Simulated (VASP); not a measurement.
Set up this calculation in VASP 6.6.1, as the native input.

| Quantity | Value |
| --- | --- |
| Task | band structure |
| Functional | LDA |
| Potentials or basis | VASP PAW LDA potentials, release 64 (In_d, P) |
| Cutoff | 520 eV |
| k mesh | 10 × 10 × 6 |
| Occupations | gaussian, width 0.02 eV |
| Spin | no spin polarisation |
| Further INCAR settings | ALGO = Normal; EDIFF = 1e-07 |

The structure of InP lies in POSCAR:

```
InP                                     
1.0
    4.1122729999      0.0000000000      0.0000000000
   -2.0561365000      3.5613328894      0.0000000000
    0.0000000000      0.0000000000      6.7560326536
  In              P             
     2     2
Direct
     0.3333333300000021    0.6666666699999979    0.0013296507768117
     0.6666666699999979    0.3333333300000021    0.5013296507768118
     0.3333333300000021    0.6666666699999979    0.3756703492231906
     0.6666666699999979    0.3333333300000021    0.8756703492231906
```

The cell was built by a generator and needn't be a form met in nature.

The input as run:

INCAR

```
ALGO     = Normal         # electronic algorithm
EDIFF    = 1E-7           # SCF threshold, eV
ENCUT    = 520            # plane-wave cutoff, eV
ISIF     = 2              # what is computed and relaxed
ISMEAR   = 0              # smearing method
LASPH    = T              # aspherical terms in the spheres
LCHARG   = F              # write CHGCAR
LREAL    = F              # projectors in reciprocal space
LWAVE    = F              # write WAVECAR
NELM     = 80             # most SCF steps
PREC     = Accurate       # precision mode
SIGMA    = 0.02           # smearing width, eV
```

KPOINTS

```
k-points
0
Gamma
  10 10 6
```

KPOINTS_OPT

```
path GMKGALHA,LM,KH
20
line-mode
reciprocal
 0.0000000000  0.0000000000  0.0000000000  G
 0.5000000000  0.0000000000  0.0000000000  M

 0.5000000000  0.0000000000  0.0000000000  M
 0.3333333333  0.3333333333  0.0000000000  K

 0.3333333333  0.3333333333  0.0000000000  K
 0.0000000000  0.0000000000  0.0000000000  G

 0.0000000000  0.0000000000  0.0000000000  G
 0.0000000000  0.0000000000  0.5000000000  A

 0.0000000000  0.0000000000  0.5000000000  A
 0.5000000000  0.0000000000  0.5000000000  L

 0.5000000000  0.0000000000  0.5000000000  L
 0.3333333333  0.3333333333  0.5000000000  H

 0.3333333333  0.3333333333  0.5000000000  H
 0.0000000000  0.0000000000  0.5000000000  A

 0.5000000000  0.0000000000  0.5000000000  L
 0.5000000000  0.0000000000  0.0000000000  M

 0.3333333333  0.3333333333  0.0000000000  K
 0.3333333333  0.3333333333  0.5000000000  H
```

Potentials or basis: VASP PAW LDA potentials, release 64 (In_d, P).

The run is started by

```console
$ cat potpaw_LDA.64/In_d/POTCAR potpaw_LDA.64/P/POTCAR > POTCAR
$ mpirun -np 1 vasp_std > vasp.out
```

Results of the run:

```json
{"Pressure": "0.0 GPa", "Band gap on the k mesh": "0.67 eV, direct", "Band gap along the path": "0.67 eV, direct"}
```

Caveat: spin-orbit coupling is left out, which moves the levels of the heavy elements.

Run time: 2.8 min on 1 thread of AMD EPYC 9R45 96-Core Processor (Zen 5) (shared host), peak memory 0.28 GiB.
